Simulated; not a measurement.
Se started on a Zn site in zincblende ZnSe, 64 atoms, charge 0

All numbers come from an electronic-structure code (PAW, plane waves, no spin–orbit coupling) at the single k point (¼, ¼, ¼) without its symmetry partners. The atoms were relaxed with PBEsol in a fixed cell; other functionals are single points on those atoms unless said otherwise. The valence top and gap of the host come from its small cell on a dense mesh, with the band extrema sought between the mesh points, lined up by the mean potential, PBEsol gap 1.24 eV, HSE06 gap 2.50 eV.

Cell: a = 11.267 Å, b = 11.267 Å, c = 11.267 Å, α = 90.00°, β = 90.00°, γ = 90.00°.

Nearest atoms after relaxation, from the placed atom (for vacancies from the middle of the vacant sites): Se at 2.55 Å, Se at 2.55 Å, Se at 2.55 Å, Se at 3.27 Å, Zn at 3.40 Å, Zn at 3.40 Å, Zn at 3.40 Å.

Chemical potentials μ are those of reference phases of the elements at zero temperature by the same functional (the usual solids, diamond for C, grey Sn, and the molecules H2, N2, O2, F2, Cl2, Br2 and S8).

| functional | E(defect) − E(host) − Σ nμ + q·E_VBM (eV) | monopole (eV) | alignment (eV) | formation energy at E_F = VBM (eV) | moment (μB) | wall time, shared host |
| --- | --- | --- | --- | --- | --- | --- |
| PBEsol | 2.97 | 0.00 | 0.00 | 2.97 | 0 (no spin) | 8 s on NVIDIA GB200 (relaxation) |
| HSE06 | 3.72 | 0.00 | 0.00 | 3.72 | 0 (no spin) | 41 s on NVIDIA GB200 |

HSE06 one-electron levels near the gap (the ten most localised at most), from the host's valence top:

| level (eV) | spin | filling | atoms sharing it | element of the atom with most weight |
| --- | --- | --- | --- | --- |
| -0.24 | both | 2.00 | 7.9 | Se |
| -0.14 | both | 2.00 | 42.0 | spread |
| -0.14 | both | 2.00 | 42.0 | spread |
| 0.52 | both | 2.00 | 5.7 | Se |
| 2.77 | both | 0.00 | 4.9 | Se |
| 2.77 | both | 0.00 | 4.9 | Se |

All elements are taken at their own reference at once; growth conditions shift these energies, within the limits that competing phases set.

One k point and a cell of this size can leave errors of several tenths of an eV in such numbers.
